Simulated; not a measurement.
# Relaxing BiSb in the zincblende type

First guess:

```
CELL_PARAMETERS angstrom
0.00000 3.21951 3.21951
3.21951 0.00000 3.21951
3.21951 3.21951 0.00000
ATOMIC_POSITIONS crystal
Sb 0.00000 0.00000 0.00000
Bi 0.25000 0.25000 0.25000
```

Level of theory: DFT, PBE, PAW with the program's default frozen-core files, scalar-relativistic.

Cell and atoms relax within the symmetry of the start on a 10×10×10 k mesh with 0.08 eV Fermi–Dirac smearing.

The start is built from a prototype, known or not as a phase of this compound; the cutoff is 420 eV.

No spin–orbit coupling, which matters for the heavy atoms here.

Q: What is the pressure of the first guess?

A: 18.22 GPa.

Q: What does it relax to?

A: a = 7.138 Å, b = 7.138 Å, c = 7.138 Å, α = 90.00°, β = 90.00°, γ = 90.00° (conventional cell), 45.47 Å³ per atom:
```cif
data_structure
_symmetry_space_group_name_H-M 'F-43m'
_symmetry_Int_Tables_number 216
_cell_length_a 7.1383
_cell_length_b 7.1383
_cell_length_c 7.1383
_cell_angle_alpha 90.000
_cell_angle_beta 90.000
_cell_angle_gamma 90.000
_cell_volume 363.73
loop_
_atom_site_label
_atom_site_type_symbol
_atom_site_symmetry_multiplicity
_atom_site_Wyckoff_symbol
_atom_site_fract_x
_atom_site_fract_y
_atom_site_fract_z
_atom_site_occupancy
Sb1 Sb 4 a 0.00000 0.00000 0.00000 1
Bi1 Bi 4 d 0.25000 0.25000 0.75000 1
```

Q: How much energy does the relaxation release?

A: 528 meV/atom.

Run time: the run behind this (2 atoms in its input) needed 48 s on one thread (processor not recorded). The program was a development build.
